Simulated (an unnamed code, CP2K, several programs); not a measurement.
Energy against volume for an ordered 4-atom cell of Ba2SeS on the rocksalt lattice (P4/mmm), at fixed shape and fractional coordinates, computed by several methods (PBE and r2SCAN, where shown, with plane waves in the unnamed code); the cell shown is that of r2SCAN. With free coordinates or axes held, a curve is too stiff, and on another method's shape its minimum isn't the method's own volume. Space group P4/mmm (No. 123), tetragonal; conventional cell a = 4.624 Å, c = 6.541 Å, 34.97 Å³ an atom. Around S lie 6 Ba at 3.27 Å; around Ba lie 4 Se at 3.27 Å and 2 S at 3.27 Å; around Se lie 6 Ba at 3.27 Å; around Ba lie 4 S at 3.27 Å and 2 Se at 3.27 Å. No spin polarisation and no zero-point or thermal motion; the cell was built from a prototype and may be hypothetical. Energies count from each curve's lowest point; fits are third-order Birch-Murnaghan.

```
S Ba Se
1.0
     4.62449    0.00000    0.00000
     0.00000    4.62449    0.00000
     0.00000    0.00000    6.54121
S Ba Se
1 2 1
Direct
  0.00000 0.00000 0.00000
  0.00000 0.00000 0.50000
  0.50000 0.50000 0.00000
  0.50000 0.50000 0.50000
```

PBE/SZV (CP2K), on the shape of the cell shown:
```tsv
V (Å³/atom)	E (meV/atom)
30.776	380.37
32.874	211.08
34.972	101.65
37.071	34.90
39.169	0.00
```
This method gives a far smaller gap than DFT in a full basis, or none.
The lowest point is an end point, so the minimum isn't bracketed.

PBE, on the shape of its own relaxed cell:
```tsv
V (Å³/atom)	E (meV/atom)
33.013	16.65
34.067	3.84
35.120	0.00
36.174	3.76
37.228	13.98
```
V₀ = 35.10 Å³ an atom and B₀ = 39 GPa.

Q: r2SCAN, on the shape of its own relaxed cell, gives
```
V (Å³/atom)  E (meV/atom)
     32.874         18.32
     33.923          4.36
     34.972          0.00
     36.022          3.79
     37.071         14.49
```
What equilibrium volume and bulk modulus follow?

A: V₀ = 34.98 Å³ an atom and B₀ = 41 GPa.

PBE/DZVP (CP2K), on the shape of the cell shown:

| V (Å³/atom) | E (meV/atom) |
| --- | --- |
| 30.776 | 115.07 |
| 32.874 | 33.60 |
| 34.972 | 0.00 |
| 37.071 | 1.14 |
| 39.169 | 27.56 |

V₀ = 35.91 Å³ an atom and B₀ = 39 GPa.

light PBE (260 eV, its own mesh), on the shape of the cell shown:
```csv
V (Å³/atom),E (meV/atom)
32.175,54.52
33.573,27.17
34.972,11.48
36.371,0.00
37.770,10.67
39.169,30.76
```
The points scatter about a smooth fit, as a low cutoff and a light mesh can make them, so no fit is quoted.

Spin-orbit coupling is left out.

Wall time of the runs with 4 atoms in the input, where recorded: PBE single point in the unnamed code (11 runs), 0.5 to 1.9 s each; r2SCAN single point in the unnamed code (5 runs), 4.7 to 5.4 s each. They ran on 2 threads of Arm Neoverse V2. The times give a sense of scale, and aren't a controlled comparison. The hosts were shared, and the unnamed code was a development build.
